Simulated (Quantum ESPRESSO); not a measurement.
# GaN (F-43m): modes at Γ and the response to a field, part 2 of 4

Aim: the zone-centre modes of GaN (F-43m).

Quantum ESPRESSO 7.5; DFT LDA, scalar-relativistic, plane waves, PseudoDojo norm-conserving pseudopotentials.

So far. Step 2 (A first look): A gap of 1.8 eV opens on this mesh, so the crystal is taken as an insulator; the start stands at -6.9 GPa. Step 4 (Self-consistent run for the response): The cell stands at 0.031 GPa, close enough for phonons.

## (5) Zone-centre response

At q = 0 one unit cell holds all displacements; symmetry groups them into irreducible representations that are solved one by one. The response to a field gives ε∞ and the Born charges, which polar modes need.

Input file ph.in:

```
phonons
 &inputph
    prefix='x',
    outdir='./tmp',
    fildyn='g.dyn',
    tr2_ph=1.0d-18,
    epsil=.true.,
 /
0.000000000000 0.000000000000 0.000000000000
```

On the command line:

```sh
$ OMP_NUM_THREADS=1 mpirun -n 4 ph.x -nk 4 -in ph.in > ph.out
```

Log:

```text
[banners, grids, parts of the stress and lines that vanish by symmetry left out]
[banner, memory and clock lines left out]
Program PHONON v.7.5

     ./tmp/x.save/

     IMPORTANT: XC functional enforced from input :
     Exchange-correlation= PW
                           (   1   4   0   0   0   0   0)
     Any further DFT definition will be discarded
     Please, verify this is what you really want

     G-vector sticks info

     Reading collected, re-writing distributed wavefunctions in ./tmp/

     Number and degeneracy of irreps per q-point
       N         xq(1)         xq(2)         xq(3)   N irreps
       1   0.000000000   0.000000000   0.000000000       2
        3   3

     Calculation of q =    0.0000000   0.0000000   0.0000000

     phonons

     bravais-lattice index     =            0
     lattice parameter (alat)  =       5.9500  a.u.
     unit-cell volume          =     148.9510 (a.u.)^3
     number of atoms/cell      =            2
     number of atomic types    =            2
     kinetic-energy cut-off    =      92.0000  Ry
     charge density cut-off    =     368.0000  Ry
     convergence threshold     =      1.0E-18
     beta                      =       0.7000
     number of iterations used =            4
     Exchange-correlation= PW
                           (   1   4   0   0   0   0   0)

     celldm(1)=    5.95004  celldm(2)=    0.00000  celldm(3)=    0.00000
     celldm(4)=    0.00000  celldm(5)=    0.00000  celldm(6)=    0.00000

     crystal axes: (cart. coord. in units of alat)
               a(1) = ( -0.7071  0.0000  0.7071 )
               a(2) = (  0.0000  0.7071  0.7071 )
               a(3) = ( -0.7071  0.7071  0.0000 )

     reciprocal axes: (cart. coord. in units 2 pi/alat)
               b(1) = ( -0.7071 -0.7071  0.7071 )
               b(2) = (  0.7071  0.7071  0.7071 )
               b(3) = ( -0.7071  0.7071 -0.7071 )

     Atoms inside the unit cell:

     Cartesian axes

     site n.  atom      mass           positions (alat units)
        1  Ga     69.7230   tau(    1) = (    0.00000    0.00000    0.00000  )
        2  N      14.0070   tau(    2) = (   -1.06066    1.06066    1.06066  )

     Computing dynamical matrix for
                    q = (   0.0000000   0.0000000   0.0000000 )

     25 Sym.Ops. (with q -> -q+G )

     G cutoff =  330.0100  (  17933 G-vectors)     FFT grid: ( 40, 40, 40)
     number of k points=    72
                       cart. coord. in units 2pi/alat
        k(    1) = (   0.0000000   0.0000000   0.0000000), wk =   0.0011574
        k(    2) = (  -0.0589256   0.0589256  -0.0589256), wk =   0.0092593
        k(    3) = (  -0.1178511   0.1178511  -0.1178511), wk =   0.0092593
        [... further k-points left out ...]

     PseudoPot. # 1 for Ga read from file:
     ./pseudo/Ga.upf
     Pseudo is Norm-conserving + core correction, Zval = 13.0
     Using radial grid of 1858 points,  6 beta functions with:
                l(1) =   0
                l(2) =   0
                l(3) =   1
                l(4) =   1
                l(5) =   2
                l(6) =   2

     PseudoPot. # 2 for N  read from file:
     ./pseudo/N.upf
     Pseudo is Norm-conserving + core correction, Zval =  5.0
     Using radial grid of 1058 points,  4 beta functions with:
                l(1) =   0
                l(2) =   0
                l(3) =   1
                l(4) =   1

     Mode symmetry, T_d (-43m)  point group:

     Electric field:
     Dielectric constant
     Born effective charges as d Force / d E

     Atomic displacements:
     There are    2 irreducible representations

     Representation     1      3 modes -  To be done

     Representation     2      3 modes -  To be done

     Alpha used in Ewald sum =   2.8000

     Electric Fields Calculation

      iter #   1   av.it.:   8.7
      thresh= 1.000E-02 alpha_mix =  0.700 |ddv_scf|^2 =  3.829E-08

      iter #   2   av.it.:  16.6
      thresh= 1.957E-05 alpha_mix =  0.700 |ddv_scf|^2 =  2.471E-09

      iter #   3   av.it.:  16.6
      thresh= 4.971E-06 alpha_mix =  0.700 |ddv_scf|^2 =  1.513E-10

      iter #   4   av.it.:  16.6
      thresh= 1.230E-06 alpha_mix =  0.700 |ddv_scf|^2 =  1.507E-12

      iter #   5   av.it.:  15.8
      thresh= 1.228E-07 alpha_mix =  0.700 |ddv_scf|^2 =  6.292E-14

      iter #   6   av.it.:  15.6
      thresh= 2.508E-08 alpha_mix =  0.700 |ddv_scf|^2 =  4.851E-16

      iter #   7   av.it.:  16.1
      thresh= 2.203E-09 alpha_mix =  0.700 |ddv_scf|^2 =  1.440E-17

      iter #   8   av.it.:  16.6
      thresh= 3.795E-10 alpha_mix =  0.700 |ddv_scf|^2 =  5.216E-20

     End of electric fields calculation

          Dielectric constant in cartesian axis

          (       5.764066996      -0.000000000       0.000000000 )
          (       0.000000000       5.764066996       0.000000000 )
          (       0.000000000       0.000000000       5.764066996 )

          Effective charges (d Force / dE) in cartesian axis without acoustic sum rule applied (asr)

           atom    1  Ga    Mean Z*:        2.64527
      Ex  (        2.64527       -0.00000        0.00000 )
      Ey  (        0.00000        2.64527        0.00000 )
      Ez  (       -0.00000        0.00000        2.64527 )
           atom    2  N     Mean Z*:       -2.64579
      Ex  (       -2.64579       -0.00000       -0.00000 )
      Ey  (       -0.00000       -2.64579       -0.00000 )
      Ez  (        0.00000       -0.00000       -2.64579 )

          Effective charges Sum: Mean:       -0.00052
             -0.00052       -0.00000       -0.00000
             -0.00000       -0.00052       -0.00000
             -0.00000        0.00000       -0.00052

          Effective charges (d Force / dE) in cartesian axis with asr applied:
           atom    1  Ga    Mean Z*:        2.64553
      E*x (        2.64553        0.00000        0.00000 )
      E*y (        0.00000        2.64553        0.00000 )
      E*z (       -0.00000        0.00000        2.64553 )
           atom    2  N     Mean Z*:       -2.64553
      E*x (       -2.64553       -0.00000       -0.00000 )
      E*y (       -0.00000       -2.64553       -0.00000 )
      E*z (        0.00000       -0.00000       -2.64553 )

     Representation #   1 modes #   1   2   3

     Self-consistent Calculation

      iter #   1   av.it.:   8.9
      thresh= 1.000E-02 alpha_mix =  0.700 |ddv_scf|^2 =  3.922E-07

      iter #   2   av.it.:  16.1
      thresh= 6.263E-05 alpha_mix =  0.700 |ddv_scf|^2 =  7.713E-09

      iter #   3   av.it.:  16.7
      thresh= 8.783E-06 alpha_mix =  0.700 |ddv_scf|^2 =  2.233E-10

      iter #   4   av.it.:  16.6
      thresh= 1.494E-06 alpha_mix =  0.700 |ddv_scf|^2 =  1.161E-11

      iter #   5   av.it.:  16.3
      thresh= 3.408E-07 alpha_mix =  0.700 |ddv_scf|^2 =  1.033E-13

      iter #   6   av.it.:  16.0
      thresh= 3.214E-08 alpha_mix =  0.700 |ddv_scf|^2 =  4.297E-16

[...]
End of self-consistent calculation

     Convergence has been achieved

     Representation #   2 modes #   4   5   6

     Self-consistent Calculation

[...]
iter #   2   av.it.:  17.1
      thresh= 2.239E-04 alpha_mix =  0.700 |ddv_scf|^2 =  6.987E-07

      iter #   3   av.it.:  16.7
      thresh= 8.359E-05 alpha_mix =  0.700 |ddv_scf|^2 =  2.235E-09

      iter #   4   av.it.:  16.8
      thresh= 4.728E-06 alpha_mix =  0.700 |ddv_scf|^2 =  1.443E-11

      iter #   5   av.it.:  16.1
      thresh= 3.798E-07 alpha_mix =  0.700 |ddv_scf|^2 =  4.437E-14

      iter #   6   av.it.:  16.2
      thresh= 2.106E-08 alpha_mix =  0.700 |ddv_scf|^2 =  7.460E-16

      iter #   7   av.it.:  16.1
      thresh= 2.731E-09 alpha_mix =  0.700 |ddv_scf|^2 =  6.871E-18

      iter #   8   av.it.:  16.1
      thresh= 2.621E-10 alpha_mix =  0.700 |ddv_scf|^2 =  1.992E-19

     End of self-consistent calculation

     Convergence has been achieved

     Number of q in the star =    1
     List of q in the star:
          1   0.000000000   0.000000000   0.000000000

          Dielectric constant in cartesian axis

          (       5.764066996      -0.000000000       0.000000000 )
          (       0.000000000       5.764066996       0.000000000 )
          (       0.000000000       0.000000000       5.764066996 )

          Effective charges (d Force / dE) in cartesian axis without acoustic sum rule applied (asr)

           atom    1  Ga    Mean Z*:        2.64527
      Ex  (        2.64527       -0.00000        0.00000 )
      Ey  (        0.00000        2.64527        0.00000 )
      Ez  (       -0.00000        0.00000        2.64527 )
           atom    2  N     Mean Z*:       -2.64579
      Ex  (       -2.64579       -0.00000       -0.00000 )
      Ey  (       -0.00000       -2.64579       -0.00000 )
      Ez  (        0.00000       -0.00000       -2.64579 )

          Effective charges Sum: Mean:       -0.00052
             -0.00052       -0.00000       -0.00000
             -0.00000       -0.00052       -0.00000
             -0.00000        0.00000       -0.00052

          Effective charges (d Force / dE) in cartesian axis with asr applied:
           atom    1  Ga    Mean Z*:        2.64553
      E*x (        2.64553        0.00000        0.00000 )
      E*y (        0.00000        2.64553        0.00000 )
      E*z (       -0.00000        0.00000        2.64553 )
           atom    2  N     Mean Z*:       -2.64553
      E*x (       -2.64553       -0.00000       -0.00000 )
      E*y (       -0.00000       -2.64553       -0.00000 )
      E*z (        0.00000       -0.00000       -2.64553 )

     Diagonalizing the dynamical matrix

     q = (    0.000000000   0.000000000   0.000000000 )

 **************************************************************************
     freq (    1) =       0.043057 [THz] =       1.436234 [cm-1]
     freq (    2) =       0.043057 [THz] =       1.436234 [cm-1]
     freq (    3) =       0.043057 [THz] =       1.436234 [cm-1]
     freq (    4) =      16.606315 [THz] =     553.927055 [cm-1]
     freq (    5) =      16.606315 [THz] =     553.927055 [cm-1]
     freq (    6) =      16.606315 [THz] =     553.927055 [cm-1]
 **************************************************************************

     Mode symmetry, T_d (-43m)  point group:

     freq (   1-   3) =          1.4  [cm-1]   --> T_2  G_15 P_4   I+R
     freq (   4-   6) =        553.9  [cm-1]   --> T_2  G_15 P_4   I+R
```

It took 3.5 min on 4 MPI ranks of Intel Xeon Platinum 8375C at 2.90GHz (Ice Lake), shared host; 14 min of CPU time.

This step gave:

```
miss of the charge sum rule                                       : 5.20e-4 e
largest acoustic frequency at the zone centre before the sum rule : 1.44 cm⁻¹
highest optical zone-centre mode (no LO-TO term)                  : 553.9 cm⁻¹
lowest optical zone-centre mode                                   : 553.9 cm⁻¹
mean high-frequency dielectric constant                           : 5.764
largest Born charge in size (third of the trace)                  : 2.646 e
```

Born charge (rows field, columns displacement), before the sum rule (e), principal values of the symmetric part by kind of site:

| atom | atoms with these values | low | middle | high | mean |
| --- | --- | --- | --- | --- | --- |
| Ga1 | 1 | 2.65 | 2.65 | 2.65 | 2.65 |
| N2 | 1 | -2.65 | -2.65 | -2.65 | -2.65 |

In full for Ga1:

```
2.65 0.00 0.00
0.00 2.65 0.00
0.00 0.00 2.65
```

High-frequency dielectric tensor:

```
5.76 0.00 0.00
0.00 5.76 0.00
0.00 0.00 5.76
```

The acoustic modes at Γ come out as far as 1.4 cm⁻¹ from zero, where they should vanish, a small numerical error; the Born charges miss their sum rule by 5.2e-4 e, which is good.

## (6) Zone-centre analysis

A rigid shift of the crystal must cost nothing, but grids and finite bases break this; the acoustic sum rule is imposed before the matrix is diagonalised again. With Born charges the intensities follow, and the static dielectric tensor.

Input file dynmat.in:

```
 &input
    fildyn='g.dyn',
    asr='simple',
    fileig='dynmat.eig',
    lperm=.true.,
 /
```

On the command line:

```sh
$ dynmat.x -in dynmat.in > dynmat.out
```

Log:

```text
[banner, memory and clock lines left out]
Program DYNMAT v.7.5

     Reading Dynamical Matrix from file g.dyn
     ...Force constants read
     ...epsilon and Z* read
     A direction for q was not specified:TO-LO splitting will be absent

     Polarizability (A^3 units)
     multiply by 0.386395 for Clausius-Mossotti correction
         8.367871    0.000000    0.000000
        -0.000000    8.367871    0.000000
         0.000000    0.000000    8.367871

     IR activities are in (D/A)^2/amu units

# mode   [cm-1]    [THz]      IR
    1     -0.00   -0.0000    0.0000
    2     -0.00   -0.0000    0.0000
    3      0.00    0.0000    0.0000
    4    553.92   16.6061   13.8438
    5    553.92   16.6061   13.8438
    6    553.92   16.6061   13.8438

Electronic dielectric permittivity tensor (relative, adimensional)
         5.764067    0.000000    0.000000
        -0.000000    5.764067    0.000000
         0.000000    0.000000    5.764067

 ... with zone-center polar mode contributions
        10.123853   -0.000000    0.000000
        -0.000000   10.123853    0.000000
         0.000000    0.000000   10.123853
```

It took 0.57 s on 1 thread.

Read from the output:

```yaml
mean_static_dielectric_constant: 10.12
```

Unit eigenvectors of the mass-weighted matrix after the sum rule; no LO-TO term. Modes at Γ, with each element's share of the kinetic energy:

| mode | frequency (cm⁻¹) | symmetry | Ga % | N % |
| --- | --- | --- | --- | --- |
| 1 | 0.0 | acoustic | 83 | 17 |
| 2 | 0.0 | acoustic | 83 | 17 |
| 3 | 0.0 | acoustic | 83 | 17 |
| 4 | 553.9 | T2 | 17 | 83 |
| 5 | 553.9 | T2 | 17 | 83 |
| 6 | 553.9 | T2 | 17 | 83 |

Displacements in mode 5 (553.9 cm⁻¹), the largest set to 1:
```
Ga1  0.00  0.00 -0.20
N2   0.00  0.00  1.00
```

Degenerate modes summed, no LO-TO term. Infrared lines, with heights relative to the strongest:

| position (cm⁻¹) | lines merged | label | IR intensity, relative |
| --- | --- | --- | --- |
| 554 | 3 | T2 | 100 |

Static dielectric tensor (ions relaxed, fixed cell):

```
10.12  0.00  0.00
 0.00 10.12  0.00
 0.00  0.00 10.12
```

The rule moves no optical mode by more than 0.1 cm⁻¹.

## (7) Modes along a direction of q (1 0 0)

A longitudinal polar mode sets up a macroscopic field that stiffens it; the term hangs on the direction from which q goes to zero.

Input file dynmat.in:

```
 &input
    fildyn='g.dyn',
    asr='simple',
    fileig='dynmat.eig',
    q(1)=1.0,
    q(2)=0.0,
    q(3)=0.0,
 /
```

On the command line:

```sh
$ dynmat.x -in dynmat.in > dynmat.out
```

Log:

```text
[banner, memory and clock lines left out]
Program DYNMAT v.7.5

     Reading Dynamical Matrix from file g.dyn
     ...Force constants read
     ...epsilon and Z* read

     Polarizability (A^3 units)
     multiply by 0.386395 for Clausius-Mossotti correction
         8.367871    0.000000    0.000000
        -0.000000    8.367871    0.000000
         0.000000    0.000000    8.367871

     IR activities are in (D/A)^2/amu units

# mode   [cm-1]    [THz]      IR
    1     -0.00   -0.0000    0.0000
    2     -0.00   -0.0000    0.0000
    3      0.00    0.0000    0.0000
    4    553.92   16.6061   13.8438
    5    553.92   16.6061   13.8438
    6    734.10   22.0078   13.8438
```

The job ended after 0.56 s (1 thread).

Read from the output:

```
highest mode moved by the LO-TO term : 734.1 cm⁻¹
```

Zone-centre frequencies as printed; negative means imaginary. Modes:

| mode | frequency (cm⁻¹) |
| --- | --- |
| 1 | 0 |
| 2 | 0 |
| 3 | 0 |
| 4 | 553.9 |
| 5 | 553.9 |
| 6 | 734.1 |

The field moves one mode, from 554 to 734 cm⁻¹; the others stay.

## (8) Ground state, volume × 0.94

Bonds stiffen under compression, so frequencies follow the volume; the atoms are not relaxed anew.

Input file scf.in:

```
 &control
    calculation='scf',
    prefix='x',
    outdir='./tmp',
    pseudo_dir='./pseudo',
    tprnfor=.true.,
    tstress=.true.,
 /
 &system
    ibrav=0,
    nat=2,
    ntyp=2,
    ecutwfc=92.0,
    occupations='fixed',
    nbnd=11,
 /
 &electrons
    conv_thr=1.0d-12,
    mixing_beta=0.7,
    electron_maxstep=100,
 /
ATOMIC_SPECIES
 Ga     69.7230  Ga.upf
 N      14.0070  N.upf
CELL_PARAMETERS angstrom
    -2.180962883    0.000000000    2.180962883
     0.000000000    2.180962883    2.180962883
    -2.180962883    2.180962883    0.000000000
ATOMIC_POSITIONS crystal
 Ga     0.000000000   0.000000000   0.000000000
 N      0.750000000   0.750000000   0.750000000
K_POINTS automatic
 12 12 12 0 0 0
```

On the command line:

```sh
$ OMP_NUM_THREADS=1 mpirun -n 4 pw.x -nk 4 -in scf.in > scf.out
```

Log:

```text
[banners, grids, parts of the stress and lines that vanish by symmetry left out]
[banner, memory and clock lines left out]
Program PWSCF v.7.5

[...]
kinetic-energy cutoff     =      92.0000  Ry
     charge density cutoff     =     368.0000  Ry
     scf convergence threshold =      1.0E-12
[...]
Exchange-correlation= SLA  PW   NOGX NOGC
                           (   1   4   0   0   0   0   0)
[...]
24 Sym. Ops. (no inversion) found
[...]
number of k points=    72
[...]
End of self-consistent calculation
[...]
highest occupied, lowest unoccupied level (ev):    11.8875   14.3083
!    total energy              =    -173.54532909 Ry
[...]
convergence has been achieved in  16 iterations
[...]
atom    1 type  1   force =     0.00000000    0.00000000    0.00000000
     atom    2 type  2   force =     0.00000000   -0.00000000    0.00000000
     Total force =     0.000000     Total SCF correction =     0.000000
[...]
total   stress  (Ry/bohr**3)                   (kbar)     P=      143.90
[...]
XML data file, charge density, pseudopotentials, collected wavefunctions
```

Wall time 8.4 s (4 MPI ranks).

Numbers from this step:

```yaml
volume_per_atom: 10.37 Å³
pressure: 14.39 GPa
gap_on_the_k_mesh: 2.421 eV
```

(Continued in part 3 of 4.)

[Host names and launcher messages were left out of these logs when they were recorded.]

[Logs are printed without paths, hosts, clocks, repeated set-up lines and the standing remarks that a program may print on its own settings, such as how far it seeks lower states.]

[Hosts, paths, dates, database ids (printed as entryN), source tags and the programs' standing remarks are cut or masked in the printed files.]
